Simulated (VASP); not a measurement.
# CdSe: convergence, phonon-limited transport

CdSe, P6_3mc (no. 186), 4 atoms in the cell. PBE, Boltzmann transport, phonon-limited lifetimes; PAW potentials Cd, Se (PBE set). VASP 6.6.1.

Wanted: electron mobility at 300 K within 10 %; hole mobility at 300 K within 10 %.

Dense mesh (KPOINTS_ELPH): 13 × 13 × 7.

The series start from TRANSPORT_NEDOS: 501; ELPH_NBANDS: 8 empty; Cutoff of the last step (eV), with NGX, NGY, NGZ typed as the potential's grid: 360; performance: defaults; Supercell: 2x2x1; Dense mesh (KPOINTS_ELPH): 13x13x7. Each series keeps the choices made before it, and each single choice may use up half of a tolerance.

## TRANSPORT_NEDOS

| TRANSPORT_NEDOS | Electron mobility at 300 K (cm^2/(V s)) | Hole mobility at 300 K (cm^2/(V s)) | Time of the last step (s) |
|---|---|---|---|
| 51 | 1100 | 17.44 | 57 |
| 101 | 1100 | 15.16 | 65 |
| 501 | 1100 | 15.12 | 117 |
| 2001 (reference) | 1100 | 15.12 | 122 |

Chosen: 101, the loosest value from which every tighter one stays within half of the tolerance.

## ELPH_NBANDS

| ELPH_NBANDS | Electron mobility at 300 K (cm^2/(V s)) | Hole mobility at 300 K (cm^2/(V s)) | Time of the last step (s) |
|---|---|---|---|
| 2 empty | 1100 | 15.16 | 57 |
| 4 empty | 1100 | 15.16 | 59 |
| 8 empty | 1100 | 15.16 | 65 |
| 16 empty (reference) | 1100 | 15.16 | 78 |

Chosen: 2 empty.

## Cutoff of the last step (eV), with NGX, NGY, NGZ typed as the potential's grid

| Cutoff of the last step (eV), with NGX, NGY, NGZ typed as the potential's grid | Electron mobility at 300 K (cm^2/(V s)) | Hole mobility at 300 K (cm^2/(V s)) | Time of the last step (s) |
|---|---|---|---|
| 190 | 1135 | 12.94 | 60 |
| 230 | 1104 | 14.8 | 60 |
| 270 | 1100 | 15.15 | 58 |
| 360 (reference) | 1100 | 15.16 | 57 |

Chosen: 230.

## Performance

| Performance | Electron mobility at 300 K (cm^2/(V s)) | Hole mobility at 300 K (cm^2/(V s)) | Time of the last step (s) |
|---|---|---|---|
| defaults | 1104 | 14.8 | 60 |
| ELPH_WF_REDISTRIBUTE = False | 1104 | 14.8 | 106 |
| ELPH_SELFEN_IMAG_SKIP = False | 1104 | 14.8 | 194 |
| ELPH_USEBLAS = False | 1104 | 14.8 | 100 |
| KPAR = 2 | 1104 | 14.8 | 71 |
| ELPH_WF_CACHE_MB = 100 | 1104 | 14.8 | 71 |

Chosen: defaults; no other choice that stays within half of the tolerance saves 30 % of the time.

## All choices together

| Input | Electron mobility at 300 K (cm^2/(V s)) | Hole mobility at 300 K (cm^2/(V s)) |
|---|---|---|
| ELPH_MODE alone, no KPOINTS_ELPH, which lands at 2e+15 electrons and 3e+17 holes per cm3 (naive) | 37.02 | 15.73 |
| chosen settings | 1104 | 14.8 |
| reference settings throughout | 1100 | 15.12 |

The chosen settings stay within the tolerance of the reference run, but the reference itself isn't shown to be converged in: Dense mesh (KPOINTS_ELPH).

## The input

INCAR.step1:
```
ALGO     = Normal         # electronic algorithm
EDIFF    = 1E-8           # SCF threshold, eV
EDIFFG   = -0.001         # ionic threshold
EFERMI   = MIDGAP       
ENCUT    = 360            # plane-wave cutoff, eV
GGA      = PE             # functional
IBRION   = 2              # ionic algorithm
ISIF     = 3              # what is computed and relaxed
ISMEAR   = 0              # smearing method
LASPH    = T              # aspherical terms in the spheres
LCHARG   = F              # write CHGCAR
LREAL    = F              # projectors in reciprocal space
LWAVE    = F              # write WAVECAR
NELM     = 100            # most SCF steps
NSW      = 60             # ionic steps
PREC     = Accurate       # precision mode
SIGMA    = 0.01           # smearing width, eV
```

INCAR.step2, as INCAR.step1 but for:
```
- EDIFFG = -0.001
- IBRION = 2
- ISIF = 3
- NSW = 60
+ LEPSILON = T
```

INCAR.step3:
```
ALGO     = Normal         # electronic algorithm
EDIFF    = 1E-7           # SCF threshold, eV
EFERMI   = MIDGAP       
ELPH_POT_GENERATE= T            
ELPH_POT_LATTICE= 4.3803496785 0.0000000000 0.0000000000 -2.1901748393 3.7934940991 0.0000000000 0.0000000000 0.0000000000 7.1501886709
ENCUT    = 360            # plane-wave cutoff, eV
GGA      = PE             # functional
IBRION   = 6              # ionic algorithm
ISMEAR   = 0              # smearing method
KPAR     = 2            
LASPH    = T              # aspherical terms in the spheres
LCHARG   = F              # write CHGCAR
LREAL    = F              # projectors in reciprocal space
LWAVE    = F              # write WAVECAR
NELM     = 100            # most SCF steps
NFREE    = 2            
NSW      = 1              # ionic steps
PHON_BORN_CHARGES= 2.28772 0.00000 0.00000 0.00000 2.28772 0.00000 0.00000 0.00000 2.40655 2.28772 0.00000 0.00000 0.00000 2.28772 0.00000 0.00000 0.00000 2.40655 -2.28772 0.00000 0.00000 0.00000 -2.28772 0.00000 0.00000 0.00000 -2.40655 -2.28772 0.00000 0.00000 0.00000 -2.28772 0.00000 0.00000 0.00000 -2.40655
PHON_DIELECTRIC= 10.36552 0.00000 0.00000 0.00000 10.36552 0.00000 0.00000 0.00000 10.07827
POTIM    = 0.015          # step
PREC     = Accurate       # precision mode
SIGMA    = 0.01           # smearing width, eV
```

INCAR.step4:
```
ALGO     = Normal         # electronic algorithm
EDIFF    = 1E-8           # SCF threshold, eV
EFERMI   = MIDGAP       
ELPH_FERMI_NEDOS= 2001         
ELPH_IGNORE_IMAG_PHONONS= T            
ELPH_ISMEAR= -24          
ELPH_MODE= TRANSPORT    
ELPH_NBANDS= 20           
ELPH_SCATTERING_APPROX= SERTA        
ELPH_SELFEN_CARRIER_DEN= -1e17 1e17   
ELPH_SELFEN_TEMPS= 200 300 400  
ENCUT    = 230            # plane-wave cutoff, eV
GGA      = PE             # functional
ISMEAR   = 0              # smearing method
KPAR     = 8            
LASPH    = T              # aspherical terms in the spheres
LCHARG   = F              # write CHGCAR
LREAL    = F              # projectors in reciprocal space
LWAVE    = F              # write WAVECAR
NELM     = 100            # most SCF steps
NGX      = 28           
NGY      = 28           
NGZ      = 48           
PREC     = Accurate       # precision mode
SIGMA    = 0.01           # smearing width, eV
TRANSPORT_NEDOS= 101           
```

KPOINTS.step1:
```
k-points
0
Gamma
  8 8 5
```

KPOINTS.step2:
```
k-points
0
Gamma
  9 9 5
```

KPOINTS.step3:
```
Automatic mesh
0
Gamma
  2 2 2
  0 0 0
```

KPOINTS.step4:
```
k-points
0
Gamma
  5 5 3
```

KPOINTS_ELPH:
```
Automatic mesh
0
Gamma
  13 13 7
  0 0 0
```

POSCAR.step1:
```
CdSe
1.0
    4.3000000000      0.0000000000      0.0000000000
   -2.1500000000      3.7239092363      0.0000000000
    0.0000000000      0.0000000000      7.0200000000
Cd Se
2 2
Direct
    0.6666666667      0.3333333333      0.5000000000
    0.3333333333      0.6666666667      0.0000000000
    0.6666666667      0.3333333333      0.8850000000
    0.3333333333      0.6666666667      0.3850000000
```

POSCAR.step2:
```
Cd Se
 1.0000000000000000
     4.3803496785091092    0.0000000000000000   -0.0000000000000000
    -2.1901748392545546    3.7934940990762795    0.0000000000000000
     0.0000000000000000   -0.0000000000000000    7.1501886709056484
 Cd  Se
   2   2
Direct
  0.6666666667000031  0.3333333332999970  0.5046424055711591
  0.3333333332999970  0.6666666667000030  0.0046424055711591
  0.6666666667000031  0.3333333332999970  0.8803575944288387
  0.3333333332999970  0.6666666667000030  0.3803575944288389
```

POSCAR.step3:
```
Cd Se
 1.0000000000000000
     8.7606993570182183    0.0000000000000000    0.0000000000000000
    -4.3803496785091092    7.5869881981525591    0.0000000000000000
     0.0000000000000000    0.0000000000000000    7.1501886709056484
 Cd  Se
   8   8
Direct
  0.3333333333500016  0.1666666666499985  0.5046424055711591
  0.3333333333500016  0.6666666666499986  0.5046424055711591
  0.8333333333500017  0.1666666666499985  0.5046424055711591
  0.8333333333500017  0.6666666666499986  0.5046424055711591
  0.1666666666499985  0.3333333333500015  0.0046424055711591
  0.1666666666499985  0.8333333333500016  0.0046424055711591
  0.6666666666499985  0.3333333333500015  0.0046424055711591
  0.6666666666499985  0.8333333333500016  0.0046424055711591
  0.3333333333500016  0.1666666666499985  0.8803575944288387
  0.3333333333500016  0.6666666666499986  0.8803575944288387
  0.8333333333500017  0.1666666666499985  0.8803575944288387
  0.8333333333500017  0.6666666666499986  0.8803575944288387
  0.1666666666499985  0.3333333333500015  0.3803575944288389
  0.1666666666499985  0.8333333333500016  0.3803575944288389
  0.6666666666499985  0.3333333333500015  0.3803575944288389
  0.6666666666499985  0.8333333333500016  0.3803575944288389
```

Commands (each step's output is kept before the next begins):
```
cat potpaw_PBE.64/Cd/POTCAR potpaw_PBE.64/Se/POTCAR > POTCAR
cp INCAR.step1 INCAR
cp KPOINTS.step1 KPOINTS
cp POSCAR.step1 POSCAR
mpirun -np 8 vasp_std > vasp.out
cp CONTCAR POSCAR
cp INCAR.step2 INCAR
cp KPOINTS.step2 KPOINTS
cp POSCAR.step2 POSCAR
mpirun -np 8 vasp_std > vasp.out
cp INCAR.step3 INCAR
cp KPOINTS.step3 KPOINTS
cp POSCAR.step3 POSCAR
mpirun -np 8 vasp_std > vasp.out
cp CONTCAR_ELPH POSCAR
cp INCAR.step4 INCAR
cp KPOINTS.step4 KPOINTS
mpirun -np 8 vasp_std > vasp.out
```

Limits: Points of the mesh where the interpolated phonons come out imaginary (near Gamma, with a small supercell) are skipped; the supercell of the potential isn't shown to be converged; the force constants come from a small supercell; runs without spin-orbit coupling miss its shifts and splittings of the bands, which are large with heavy elements; the relaxation made the cell 6 % larger than the one given; mobilities hold at a net 1e+17 electrons or 1e+17 holes per cm3, the lowest densities typed; scattering by impurities isn't included.

The chosen input took VASP 6.6.1 513 s on 8 cores (Intel Xeon Platinum 8488C (Sapphire Rapids)), a shared host.

## An input that fails: broadening far too wide

It runs to its end, but against the unchanged starting input it is off by 86 % in the electron mobility at 300 K, 29 % in the hole mobility at 300 K.

Changes against the starting input:
```
(step 4)
+ ELPH_SELFEN_DELTA = 0.5
+ ELPH_SELFEN_IMAG_SKIP = False
```
